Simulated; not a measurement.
# LaAs (rocksalt): zero-pressure volume and bulk modulus with LDA

One table from this session's results is given with a row withheld; the runs are named, their logs left out.

Program: an electronic-structure code. Level of theory: DFT LDA, scalar-relativistic, plane waves, PAW. These are calculated values, not measurements.

1 further run of the same task is left out (set aside as unsound or not needed).

### The system as given

Symmetry: Fm-3m, No. 225, cubic system. The conventional cell has a = 6.125 Å, b = 6.125 Å, c = 6.125 Å, α = 90.00°, β = 90.00°, γ = 90.00°. Around La (site symmetry m-3m) lie 6 As at 3.06 Å. As (site symmetry m-3m) has 6 La at 3.06 Å as nearest neighbours.

Coordinates:

```
CELL_PARAMETERS angstrom
0.00000 3.06250 3.06250
3.06250 0.00000 3.06250
3.06250 3.06250 0.00000
ATOMIC_POSITIONS crystal
La 0.50000 0.50000 0.50000
As 0.00000 0.00000 0.00000
```

An earlier run on this cell at PBE gave 2.44 GPa at 28.723 Å³/atom (6×6×6 mesh), a metal on this mesh.

Set-up of the first run:

input.yaml reads:

```yaml
crystal:
  lattice:
    - [0.0, 3.0624999861, 3.0624999861]
    - [3.0624999861, 0.0, 3.0624999861]
    - [3.0624999861, 3.0624999861, 0.0]
  atoms:
    - { symbol: La, position: [0.5, 0.5, 0.5] }
    - { symbol: As, position: [0.0, 0.0, 0.0] }
basis:
  ecutwfc: 420
  ecutrho_ratio: 4
kpoints:
  mp_grid: { grid: [6, 6, 6] }
hamiltonian:
  xc: lda
scf:
  occupations: { method: gaussian, width: 0.05 }
output:
  forces: true
  stress: true
  eigenvalues: true
```

Started as:

```bash
dft run input.yaml --threads 4 --pin off --max-ram 6144MiB --backend cpu --events-out ev --progress --plain --runs-dir out
```

Steps of the session up to this table: At the given cell; Stepping to 28.333 Å³/atom; Stepping to 27.926 Å³/atom; Volume × 0.98 of the new zero; Volume × 1.02 of the new zero; Volume × 0.96 of the new zero; Volume × 1.04 of the new zero.

One of the session's tables, all rows but one given; the rest of the session is left out.

It belongs to the step «Energy and pressure against volume». 

| volume (Å³/atom) | energy (meV/atom) | pressure (GPa) |
| --- | --- | --- |
| 26.809 | 11.48 | 3.31 |
| 27.367 | 2.79 | 1.59 |
| 27.926 | 0.00 | 0.00 |
| 28.484 | ? | ? |
| 29.043 | 9.99 | -2.77 |

Estimate the missing values for volume (Å³/atom) = 28.484.

Worked estimate for «energy (meV/atom)». A straight line through the neighbours (27.926, 0.00) and (29.043, 9.99) gives 0.00 + (9.99 − 0.00) × (28.484 − 27.926) / (29.043 − 27.926) = 4.99; a parabola fitted to 3 rows on both sides gives 2.40.

As computed: energy (meV/atom): 2.59; pressure (GPa): -1.46. In «energy (meV/atom)» the line misses by +2.40 and the parabola by -0.19.

Wall time of the runs with 2 atoms in the input, where recorded: LDA single point (7 runs), 0.38 to 0.39 s each; PBE single point, 1.4 s. They ran on 4 threads of Intel Xeon Platinum 8488C (Sapphire Rapids). Each time covers all that its run computed. The hosts were shared, so the times are rough. The program was a development build.
